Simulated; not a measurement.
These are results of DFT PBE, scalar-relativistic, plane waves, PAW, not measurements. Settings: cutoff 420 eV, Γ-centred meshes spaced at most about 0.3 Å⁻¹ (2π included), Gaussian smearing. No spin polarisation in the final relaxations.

These are static total energies at zero pressure.

Compare these two cells of Zn2CdSe3, each relaxed at this level.

A.

Space group P6_3mc (No. 186). a = 4.148 Å, b = 4.148 Å, c = 20.570 Å, α = 90.00°, β = 90.00°, γ = 120.00°
| atom | site | symmetry | x | y | z |
| --- | --- | --- | --- | --- | --- |
| Zn | 2b | 3m. | 0.3333 | 0.6667 | 0.9977 |
| Zn | 2b | 3m. | 0.3333 | 0.6667 | 0.3387 |
| Cd | 2b | 3m. | 0.3333 | 0.6667 | 0.6705 |
| Se | 2b | 3m. | 0.3333 | 0.6667 | 0.1182 |
| Se | 2b | 3m. | 0.3333 | 0.6667 | 0.4597 |
| Se | 2b | 3m. | 0.3333 | 0.6667 | 0.8003 |

B.

Space group I-4m2 (No. 119). a = 4.145 Å, b = 4.145 Å, c = 17.805 Å, α = 90.00°, β = 90.00°, γ = 90.00°
```json
{"atom": "Zn", "site": "4e", "symmetry": "2mm.", "x": "0.5000", "y": "0.5000", "z": "0.3285"}
{"atom": "Cd", "site": "2b", "symmetry": "-4m2", "x": "0.5000", "y": "0.5000", "z": "0.0000"}
{"atom": "Se", "site": "4f", "symmetry": "2mm.", "x": "0.5000", "y": "0.0000", "z": "0.4064"}
{"atom": "Se", "site": "2c", "symmetry": "-4m2", "x": "0.0000", "y": "0.5000", "z": "0.2500"}
```

**Question.** Which would you expect to be lower, and how large is the difference?

**Answer.** B is lower, by 15 meV/atom. A has Zn and Cd ordered on wurtzite sites, space group P6_3mc (No. 186), 25.5 Å³/atom and a gap of 0.73 eV on its mesh; B has Zn and Cd ordered on zinc blende sites, space group I-4m2 (No. 119), 25.5 Å³/atom and a gap of 0.82 eV. Counting Se atoms around Cd and Zn (those within 1.25 times the shortest such distance or 1.15 times the sum of covalent radii, 1.27 where that leaves under three), A and B both have Zn 4, Cd 4. Both come from invented guesses.

Kohn–Sham gaps at this level usually fall short of measured ones. Cells relaxed within their symmetry can be saddle points.

Timing: of two of the runs behind this (PBE cell relaxation; inputs of 6 to 12 atoms), the shorter needed 4.2 min of wall time and the longer 9.9 min, on one thread of Intel Xeon at 2.5 GHz (Skylake/Cascade Lake). Launch command: `dft run input.yaml --threads 1 --pin off --max-ram 2560MiB --backend cpu --events-out ev --progress --plain --runs-dir out`. The hosts were shared with other jobs. The program was a development build.
